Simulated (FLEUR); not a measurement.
# TiTe (F-43m) in FLEUR: notebook

One crystal, TiTe, is run at these levels: PBE+U; tasks: single point.

Program: FLEUR MaX-R8.1 (later development tree). These are calculated values, not measurements. Logs are shortened: lines on timing, memory, paths and dates and some standing lists are left out, and cuts for length are marked.

## 1. The crystal as given

It takes space group F-43m (No. 216, cubic). Conventional cell: a = 6.621 Å, b = 6.621 Å, c = 6.621 Å, α = 90.00°, β = 90.00°, γ = 90.00°. Around Ti (site symmetry -43m) lie 4 Te at 2.87 Å. Around Te (site symmetry -43m) lie 4 Ti at 2.87 Å.

The cell comes from a database or a generator and needn't be the stable form of this composition.

## 2. Single point, PBE+U, collinear spin, ferromagnetic start

Contents of inp.xml:

```xml
<?xml version="1.0" encoding="UTF-8" standalone="no"?>
<fleurInput fleurInputVersion="0.39">
   <comment>
      TiTe                                                                                                
   </comment>
   <calculationSetup>
      <cutoffs Kmax="4.1" Gmax="12.7" GmaxXC="12.7" numbands="0"/>
      <scfLoop itmax="100" minDistance="0.0002" maxIterBroyd="50" imix="Anderson" alpha="0.05" precondParam="0.0" spinf="2.0" sdNocoIR="T"/>
      <coreElectrons ctail="T" frcor="F" kcrel="0" coretail_lmax="0"/>
      <xcFunctional name="pbe" relativisticCorrections="F"/>
      <magnetism jspins="2"/>
      <soc l_soc="F" theta="0.0" phi="0.0" spav="F"/>
      <expertModes spex="0" secvar="F"/>
      <geometryOptimization l_f="F" forcealpha="1.0" forcemix="BFGS" epsdisp="0.00001" epsforce="0.00001"/>
      <ldaU l_linMix="F" mixParam="0.05" spinf="1.0"/>
   </calculationSetup>
   <cell>
      <bzIntegration valenceElectrons="34.0" mode="gauss" fermiSmearingEnergy="0.00183747">
         <kPointListSelection listName="default-1"/>
         <!-- k-points included here -->
         <xi:include xmlns:xi="http://www.w3.org/2001/XInclude" href="kpts.xml"> </xi:include>
      </bzIntegration>
      <!-- symmetry operations included here -->
      <xi:include xmlns:xi="http://www.w3.org/2001/XInclude" href="sym.xml"> </xi:include>
      <bulkLattice scale="1.0">
         <bravaisMatrix>
            <row-1>    0.0000000000000000     6.2561253427855901     6.2561253427855901</row-1>
            <row-2>    6.2561253427855901     0.0000000000000000     6.2561253427855901</row-2>
            <row-3>    6.2561253427855901     6.2561253427855901     0.0000000000000000</row-3>
         </bravaisMatrix>
      </bulkLattice>
   </cell>
   <atomSpecies>
      <species name="Titanium (2.001" element="Ti" atomicNumber="22">
         <mtSphere radius="2.44" gridPoints="807" logIncrement="0.015"/>
         <atomicCutoffs lmax="10" lnonsphr="10"/>
         <electronConfig flipSpins="F">
            <coreConfig>(1s1/2) (2s1/2) (2p1/2) (2p3/2)</coreConfig>
            <valenceConfig>(3s1/2) (3p1/2) (3p3/2) (4s1/2) (3d3/2) (3d5/2)</valenceConfig>
            <stateOccupation state="(3d3/2)" spinUp="0.8" spinDown="0.0"/>
            <stateOccupation state="(3d5/2)" spinUp="1.2" spinDown="0.0"/>
         </electronConfig>
         <energyParameters s="4" p="4" d="3" f="4"/>
         <ldaU l="2" U="5" J="0.7" l_amf="F"/>
         <lo type="SCLO" l="0" n="3" eDeriv="0"/>
         <lo type="SCLO" l="1" n="3" eDeriv="0"/>
         <lo type="SCLO" l="1" n="3" eDeriv="1"/>
         <lo type="SCLO" l="3" n="4" eDeriv="2"/>
      </species>
      <species name="Tellurium (Te)" element="Te" atomicNumber="52">
         <mtSphere radius="2.58" gridPoints="853" logIncrement="0.015"/>
         <atomicCutoffs lmax="10" lnonsphr="10"/>
         <electronConfig flipSpins="F">
            <coreConfig>(1s1/2) (2s1/2) (2p1/2) (2p3/2) (3s1/2) (3p1/2) (3p3/2) (4s1/2) (3d3/2) (3d5/2)</coreConfig>
            <valenceConfig>(4p1/2) (4p3/2) (5s1/2) (4d3/2) (4d5/2) (5p1/2) (5p3/2)</valenceConfig>
            <stateOccupation state="(5p1/2)" spinUp="0.666667" spinDown="0.666667"/>
            <stateOccupation state="(5p3/2)" spinUp="1.333333" spinDown="1.333333"/>
         </electronConfig>
         <energyParameters s="5" p="5" d="5" f="4"/>
         <lo type="SCLO" l="1" n="4" eDeriv="0"/>
         <lo type="SCLO" l="1" n="4" eDeriv="1"/>
         <lo type="SCLO" l="2" n="4" eDeriv="0"/>
         <lo type="SCLO" l="2" n="4" eDeriv="1"/>
         <lo type="SCLO" l="0" n="5" eDeriv="2"/>
         <lo type="SCLO" l="3" n="4" eDeriv="2"/>
      </species>
   </atomSpecies>
   <atomGroups>
      <atomGroup species="Titanium (2.001">
         <relPos label="                   1">.0000000000 .0000000000 .0000000000</relPos>
         <force calculate="T" relaxXYZ="TTT"/>
      </atomGroup>
      <atomGroup species="Tellurium (Te)">
         <relPos label="                   2">1.000/4.000 1.000/4.000 1.000/4.000</relPos>
         <force calculate="T" relaxXYZ="TTT"/>
      </atomGroup>
   </atomGroups>
   <output dos="F" band="F" slice="F">
      <checks vchk="F" cdinf="F"/>
      <bandDOS minEnergy="-.5*Htr" maxEnergy="0.5*Htr" sigma="0.015" storeEVData="T"/>
      <vacuumDOS vacdos="F" integ="F" star="F" nstars="0" locx1="0.0" locy1="0.0" locx2="0.0" locy2="0.0" nstm="0" tworkf="0.0"/>
      <unfoldingBand unfoldBand="F" supercellX="1" supercellY="1" supercellZ="1"/>
      <plotting iplot="0" polar="F">
         <plot TwoD="T" vec1="  1.0  0.0  0.0" vec2="  0.0  1.0  0.0" vec3="  0.0  0.0  1.0" zero="  0.0  0.0  0.0" file="plot"/>
      </plotting>
      <chargeDensitySlicing numkpt="0" minEigenval="0.0" maxEigenval="0.0" nnne="0" pallst="F"/>
      <specialOutput eonly="F"/>
      <moessbauerParams electricFieldGradient="T" isomerShift="T" coreHyperfine="T" valenceHyperfine="T"/>
      <magneticCircularDichroism mcd="F" energyLo="-10.0" energyUp="0.0"/>
   </output>
  <!-- We include the file relax.xml here to enable relaxations (see documentation) -->
  <xi:include xmlns:xi="http://www.w3.org/2001/XInclude" href="relax.xml"> <xi:fallback/> </xi:include>
</fleurInput>
```

Contents of crystal.txt:

```
TiTe
&input cartesian=F /
0.0000000000  3.3105989600  3.3105989600
3.3105989600  0.0000000000  3.3105989600
3.3105989600  3.3105989600  0.0000000000
1.8897261246
1.0 1.0 1.0

2
22 0.0000000000  0.0000000000  0.0000000000 : 2.001
52 0.2500000000  0.2500000000  0.2500000000

&kpt div1=5 div2=5 div3=5 gamma=T /
```

Potentials or basis: all-electron, FLAPW.

Started as:

```bash
$ inpgen -f crystal.txt -profile fastHighL
$ # inp.xml edited to the form shown
$ fleur_MPI
```

Output:

```text
Welcome to FLEUR        (www.flapw.de)
      MaX-Release 8.1          (www.max-centre.eu)

 ========== k-point set info ==========
 Selected k-point list: default-1
 k-point list type: mesh
 5 x 5 x 5
 Number of k points: 10

 ------------Calculation Setup---------------------------
 Number of MPI-tasks      :            1
 Number of PE/node        :            1
 Number of OMP-threads    :            1
 Most efficient MPI parallelization for:
           1           2           5          10
 Additional eigenvalue parallelization possible
 Number of basis functions:          656
 Approximate size of matrices (H+S) per k-point:         0.013 GB
 --------------------------------------------------------
 no density matrix found ... skipping LDA+U
 Reset of history
 Iteration:     1   Distance:       5.00737891 me/bohr^3
 Iteration:     2   Distance:       7.71694659 me/bohr^3
 Iteration:     3   Distance:       7.73517366 me/bohr^3
 Iteration:     4   Distance:       7.26562885 me/bohr^3
 Iteration:     5   Distance:       6.72488279 me/bohr^3
 Iteration:     6   Distance:       5.38813963 me/bohr^3
 Invalid elements in DFT+U matrix after mixing:
 Reset of history
 Iteration:     7   Distance:       4.11538148 me/bohr^3
 Iteration:     8   Distance:       2.88172903 me/bohr^3
 Iteration:     9   Distance:       2.39614489 me/bohr^3
 Iteration:    10   Distance:       1.36146529 me/bohr^3
 Iteration:    11   Distance:       1.18370400 me/bohr^3
 Iteration:    12   Distance:       0.51812359 me/bohr^3
 Iteration:    13   Distance:       0.18693830 me/bohr^3
 Iteration:    14   Distance:       0.10049143 me/bohr^3
 Iteration:    15   Distance:       0.01484994 me/bohr^3
 Iteration:    16   Distance:       0.01288088 me/bohr^3
 Iteration:    17   Distance:       0.00576816 me/bohr^3
 Iteration:    18   Distance:       0.00352510 me/bohr^3
 Iteration:    19   Distance:       0.00055871 me/bohr^3
 Iteration:    20   Distance:       0.00052029 me/bohr^3
 Iteration:    21   Distance:       0.00009717 me/bohr^3

 ********************************************************************
 Run finished successfully
 Stop message:
   all done
 ********************************************************************
```

Wall time 2.5 min (1 thread of Arm Neoverse V2, shared host); peak memory 0.09 GiB.

What came out:

```
Free energy                                           : -208182.7784 eV
Net moment                                            : 2.00 μB per cell
Site moments                                          : Ti +1.76; Te -0.15 μB
Valence electrons inside the program's atomic spheres : Ti 10.24; Te 20.02 (radii Ti 2.44, Te 2.58 bohr)
```

Eigenvalues of the final occupation matrices:
| site | spin | trace | eigenvalues |
| --- | --- | --- | --- |
| atom type 1 | 1 | 1.85 | 0.02 0.02 0.60 0.60 0.60 |
| atom type 1 | 2 | 0.13 | 0.01 0.01 0.03 0.03 0.03 |

Core levels (eV from the Fermi level):
```tsv
atom	levels
1 Ti	1s1/2 -4862.6, 2s1/2 -531.4, 2p1/2 -442.5, 2p3/2 -436.8
2 Te	1s1/2 -31602.8, 2s1/2 -4840.8, 2p1/2 -4535.1, 2p3/2 -4260.6, 3s1/2 -959.6, 3p1/2 -833.9, 3p3/2 -782.7, 4s1/2 -159.4, 3d3/2 -561.1, 3d5/2 -550.4
```

Caveat: with Gaussian smearing the program prints no entropy term, so the energy of a metal isn't a free energy; the U is typed as a test and isn't derived for this compound.

## 3. Single point, PBE+U, collinear spin, ferromagnetic start

Changes to inp.xml since step 2:

```diff
@@ -43,3 +43,3 @@
          <energyParameters s="4" p="4" d="3" f="4"/>
-         <ldaU l="2" U="5" J="0.7" l_amf="F"/>
+         <ldaU l="2" U="8" J="0.7" l_amf="F"/>
          <lo type="SCLO" l="0" n="3" eDeriv="0"/>
```

crystal.txt is that of step 2.

Potentials or basis: all-electron, FLAPW.

Started as:

```bash
$ inpgen -f crystal.txt -profile fastHighL
$ # inp.xml edited to the form shown
$ fleur_MPI
```

Output:

```text
Welcome to FLEUR        (www.flapw.de)
      MaX-Release 8.1          (www.max-centre.eu)

 ========== k-point set info ==========
 Selected k-point list: default-1
 k-point list type: mesh
 5 x 5 x 5
 Number of k points: 10

 ------------Calculation Setup---------------------------
 Number of MPI-tasks      :            1
 Number of PE/node        :            1
 Number of OMP-threads    :            1
 Most efficient MPI parallelization for:
           1           2           5          10
 Additional eigenvalue parallelization possible
 Number of basis functions:          656
 Approximate size of matrices (H+S) per k-point:         0.013 GB
 --------------------------------------------------------
 no density matrix found ... skipping LDA+U
 Reset of history
 Iteration:     1   Distance:       5.00737891 me/bohr^3
 Iteration:     2   Distance:       9.02929091 me/bohr^3
 Invalid elements in DFT+U matrix after mixing:
 Reset of history
 Iteration:     3   Distance:       8.77079692 me/bohr^3
 Iteration:     4   Distance:       5.09049378 me/bohr^3
 Iteration:     5   Distance:       4.53108846 me/bohr^3
 Iteration:     6   Distance:       2.23957816 me/bohr^3
 Iteration:     7   Distance:       2.35985721 me/bohr^3
 Iteration:     8   Distance:       0.59260888 me/bohr^3
 Iteration:     9   Distance:       0.28716672 me/bohr^3
 Iteration:    10   Distance:       0.05696137 me/bohr^3
 Iteration:    11   Distance:       0.04056287 me/bohr^3
 Iteration:    12   Distance:       0.01048801 me/bohr^3
 Iteration:    13   Distance:       0.00397659 me/bohr^3
 Iteration:    14   Distance:       0.00469372 me/bohr^3
 Iteration:    15   Distance:       0.00109969 me/bohr^3
 Iteration:    16   Distance:       0.00022392 me/bohr^3
 Iteration:    17   Distance:       0.00019932 me/bohr^3

 ********************************************************************
 Run finished successfully
 Stop message:
   all done
 ********************************************************************
```

Wall time 2 min (1 thread of Arm Neoverse V1, shared host); peak memory 0.09 GiB.

Results:

```yaml
Free_energy: -208183.0043 eV
Band_gap_on_the_k_mesh: 2.73 eV, indirect (least direct gap 3.04 eV)
Net_moment: 2.00 μB per cell
Site_moments: Ti +1.77; Te -0.02 μB
Valence_electrons_inside_the_program's_atomic_spheres: Ti 10.23; Te 20.09 (radii Ti 2.44, Te 2.58 bohr)
```

Eigenvalues of the final occupation matrices:
| site | spin | trace | eigenvalues |
| --- | --- | --- | --- |
| atom type 1 | 1 | 1.84 | 0.04 0.04 0.04 0.86 0.86 |
| atom type 1 | 2 | 0.11 | 0.01 0.01 0.03 0.03 0.03 |

Core levels (eV from the Fermi level):
| atom | levels |
| --- | --- |
| 1 Ti | 1s1/2 -4860.9, 2s1/2 -529.7, 2p1/2 -440.8, 2p3/2 -435.1 |
| 2 Te | 1s1/2 -31600.8, 2s1/2 -4838.9, 2p1/2 -4533.1, 2p3/2 -4258.6, 3s1/2 -957.6, 3p1/2 -832.0, 3p3/2 -780.8, 4s1/2 -157.5, 3d3/2 -559.2, 3d5/2 -548.5 |

Caveat: spin-orbit coupling is left out, which moves the levels of the heavy elements; an odd mesh through Γ misses points on the zone boundary, where band edges often lie; the U is typed as a test and isn't derived for this compound.
